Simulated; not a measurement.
## What DFT gives for YBRh3

```
Y Rh B
1.0
     4.07236    0.00000    0.00000
     0.08635    4.07730    0.00000
     0.00000    0.00000   19.20784
Y Rh B
1 3 1
Cartesian
  4.0348 3.9093 10.7078
  2.0544 0.0262 8.5943
  2.0623 1.9436 10.6176
  4.0950 1.9861 8.5000
  2.0757 2.0080 8.5331
```

The numbers come from plane-wave PAW DFT: r2SCAN, dipole correction along c, collinear spin, 500 eV, 5×5×1 (shifted by 0.5, 0.5, 0 steps) k points, fermi-dirac occupations (width 0.0614 eV). Nothing was relaxed.

No atom carries over 0.3 μB, and the net moment is 0.58 μB a cell; the state need not be the lowest.

**Forces.** The largest is on Rh2: 1.41 eV/Å, components (-0.22, -1.22, 0.67). It makes 152° with the line to a nearest neighbour, B5 at 1.98 Å, pointing away from it.
**At the Fermi level.** It is a metal, with about 3.6 states/eV a cell as the mean within 0.25 eV of the Fermi level, mostly Rh d (70 %).

Origin: a slab in vacuum, so it need not be a known compound. Caveats: the exchange-correlation potential is rough where the density is thin; the k mesh is coarse if the cell is a metal; stress is the mean over slab and vacuum.

The run behind this (5 atoms in its input) needed 3.6 min of wall time on one thread (processor not recorded). The program was a development build.
